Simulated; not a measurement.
All numbers below come from an electronic-structure code, DFT PBE, scalar-relativistic, plane waves, PAW. All cells share a 420 eV cutoff and Γ-centred k meshes spaced about 0.3 Å⁻¹ or finer (0.25 for metals, 2π included). No spin polarisation.

Temperature and zero-point effects are left out.

Two forms of WS2F were relaxed alike.

1. Space group P4/mmm (No. 123), tetragonal, a = 4.635 Å, c = 4.080 Å. W is surrounded by 2 F at 2.04 Å and 4 S at 2.32 Å; S is surrounded by 2 W at 2.32 Å; around F lie 2 W at 2.04 Å.

2. Space group Cmcm (No. 63), orthorhombic, a = 3.065 Å, b = 14.850 Å, c = 10.384 Å. Around W lie 1 F at 1.85 Å and 4 S at 2.34 Å; S has 2 W at 2.34 Å; F has 1 W at 1.85 Å.

**Question.** Which form is favoured at zero pressure, and by what margin per atom?

**Answer.** Cell 2 is lower, by 271 meV/atom. Cell 1 has space group P4/mmm (No. 123), 21.9 Å³/atom and no gap on its mesh; cell 2 has space group Cmcm (No. 63), 29.5 Å³/atom and no gap. Counting F or S atoms around W (for each partner element, those within 1.25 times its shortest distance or 1.15 times the sum of covalent radii, where it is the nearest in units of that sum or under 1.3), cell 1 has W 6 and cell 2 has W 5. Both come from trial cells of a structure search.

No dispersion correction is applied, so the spacing and binding between layers, chains or molecules are poorly described (Cmcm), and this can change margins and order among such cells. These runs have no spin–orbit coupling, which can matter for W. In P4/mmm an odd number of electrons in the primitive cell allows no gap without spin; a larger cell or a magnetic state could open one. With atoms moved at random, cell 2 came back. Cell 1 had no clear such test and can be a saddle point.

Timing: of two of the runs behind this (PBE cell relaxation; inputs of 4 to 8 atoms), the shorter needed 43 s of wall time and the longer 4.9 min, on one thread of Arm Neoverse V1. Launch command: `dft run input.yaml --threads 1 --pin off --max-ram 2560MiB --backend cpu --events-out ev --progress --plain --runs-dir out`. The hosts were shared with other jobs. The program was a development build.
